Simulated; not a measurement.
Method: DFT PBE, scalar-relativistic, plane waves, PAW. Settings: cutoff 420 eV, Γ-centred meshes spaced at most about 0.3 Å⁻¹, and about 0.25 Å⁻¹ or finer for metals (2π included), Gaussian smearing. No spin polarisation.

All energies are static (0 K, no zero-point motion).

Compare these two cells of NaLi5, each relaxed at this level.

A.

```xyz
6
Lattice="2.6596 -5.0477 0.0000 2.6596 5.0477 0.0000 -0.0258 0.0000 5.1449" Properties=species:S:1:pos:R:3 pbc="T T T"
Na    0.1521    0.0000    0.0014
Li    2.8063   -1.7094    0.0010
Li    2.8063    1.7094    0.0010
Li    3.4285   -3.2407    2.5735
Li    3.4285    3.2407    2.5735
Li    3.3058    0.0000    2.5733
```

B.

```xyz
6
Lattice="5.9218 0.0000 0.0000 -2.9609 5.1284 0.0000 0.0000 0.0000 4.9377" Properties=species:S:1:pos:R:3 pbc="T T T"
Na    0.0000    0.0000    0.0000
Li    0.0000    3.4189    0.0000
Li    2.9609    1.7095    0.0000
Li    2.9609    0.0000    2.4688
Li    1.4804    2.5642    2.4688
Li   -1.4804    2.5642    2.4688
```

Task: Which is lower in energy, and by how much?

Result: A is lower, by 41 meV/atom. A has Na and Li ordered on hcp sites, space group Cm (No. 8), 23.0 Å³/atom and no gap on its mesh; B has the CaCu5 type, space group P6/mmm (No. 191), 25.0 Å³/atom and no gap. Counting all near atoms (those within 1.25 times the shortest distance at each site; a plus sign parts nearer from farther groups; a slash parts the counts of unlike sites), A has Na 12, Li 12 and B has Na 6+12, Li 8/6+6. The denser one is the lower, and pressure would at first widen the difference. Even the lower one lies +0.03 eV/atom against the reference forms of the elements (uncorrected), so neither is stable at this level. In A, Na has 12 Li at 3.16–3.36 Å; Li on a site of symmetry 1 is surrounded by 9 Li at 3.06–3.42 Å and 3 Na at 3.16–3.34 Å; around Li on a second site of symmetry 1 lie 9 Li at 3.02–3.32 Å, 2 Na at 3.20–3.21 Å and 1 Li at 3.61 Å; 1 more site not described. In B, Na has 6 Li at 3.42 Å and 12 Li at 3.86 Å; Li on a site of symmetry -6m2 has 6 Li at 3.00 Å, 3 Na at 3.42 Å and 3 Li at 3.42 Å; around Li on a site of symmetry mmm lie 8 Li at 2.96–3.00 Å and 4 Na at 3.86 Å. Origin: A, invented, then shaken at random and relaxed again; B, invented. Shaken at random and relaxed again, B falls into A, 41 meV/atom lower, so it is a saddle point or a shallow minimum.

Cells without such a test can be saddle points.
